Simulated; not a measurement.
# C: energy above lowest point and pressure against volume per atom

All results are calculated (development build). Equation of state of a cubic crystal from periodic Kohn-Sham density functional theory without spin; pressure of the converged LAPW basis.

Cell of the first row (space group Fd-3m, No. 227):
```
CELL_PARAMETERS angstrom
0.00000 1.73710 1.73710
1.73710 0.00000 1.73710
1.73710 1.73710 0.00000
ATOMIC_POSITIONS crystal
C 0.00000 0.00000 0.00000
C 0.25000 0.25000 0.25000
```

Settings of every row: formula C; structure type diamond; functional r2SCAN; spin treatment none; k mesh 16x16x16; occupation method fermi-dirac; occupation width 0.1 eV; datasets all-electron LAPW; dirac inner shells no; nucleus point.

| row | volume per atom (Å³) | energy above lowest point (meV/atom) | pressure (GPa) |
| --- | --- | --- | --- |
| 1 | 5.242 | ? | ? |
| 2 | 5.413 | 12.81 | 19.876 |
| 3 | 5.584 | 0 | 4.494 |
| 4 | 5.755 | 2.49 | -8.853 |
| 5 | 5.926 | 18.26 | -20.436 |

Question: what energy above lowest point and pressure should row 1 give?

Worked fit of energy above lowest point. Take u = (V_r/V)^(2/3) − 1 with V_r = 5.6695 Å³ an atom, which is twice the finite (Eulerian) strain; such expansions in the strain, on which the Birch-Murnaghan equation of state is built, carry the rest volume and the bulk modulus. The shown rows have u = 0.03135, 0.01018, -0.00993, -0.02907. Least squares give energy above lowest point = −0.532 − 130.41 × u + 17742.2 × u² meV/atom; a straight line predicts inner rows, each left out in turn, worse (root mean square 10 against 0.048 meV/atom). The rows lie off it by -0.01, 0.02, -0.02, 0.01. Its lowest point lies at u = 0.0037, or V = 5.638 Å³ an atom, and the curvature there gives the bulk modulus at fixed shape and fractions, B = (4/9)(1 + u)² E″(u)/V = 451 GPa. The withheld row has u = 0.05366, so the fit gives −0.532 − 130.41 × (0.05366) + 17742.2 × (0.05366)² = 43.56 meV/atom.

The calculation gave 43.25 meV/atom. The fit lies 0.31 meV/atom (0.72 % of the column's range) above it; its largest miss of a shown row is 0.02 meV/atom. This row lies beyond the range of the fit.

Worked fit of pressure. Take u = (V_r/V)^(2/3) − 1 with V_r = 5.6695 Å³ an atom, which is twice the finite (Eulerian) strain; such expansions in the strain, on which the Birch-Murnaghan equation of state is built, carry the rest volume and the bulk modulus. The shown rows have u = 0.03135, 0.01018, -0.00993, -0.02907. Least squares give pressure = −2.4151 + 663.714 × u + 1508.35 × u² GPa; a straight line predicts inner rows, each left out in turn, worse (root mean square 0.87 against 0.0088 GPa). The rows lie off it by 0.001, -0.004, 0.004, -0.001. The pressure vanishes at u = 0.0036, or V = 5.639 Å³ an atom, and there the bulk modulus at fixed shape and fractions is B = −V dP/dV = (2/3)(1 + u) dP/du = 451 GPa. The withheld row has u = 0.05366, so the fit gives −2.4151 + 663.714 × (0.05366) + 1508.35 × (0.05366)² = 37.543 GPa.

The calculation gave 37.609 GPa. The fit lies 0.066 GPa (0.11 % of the column's range) below it; its largest miss of a shown row is 0.004 GPa. This row lies beyond the range of the fit.
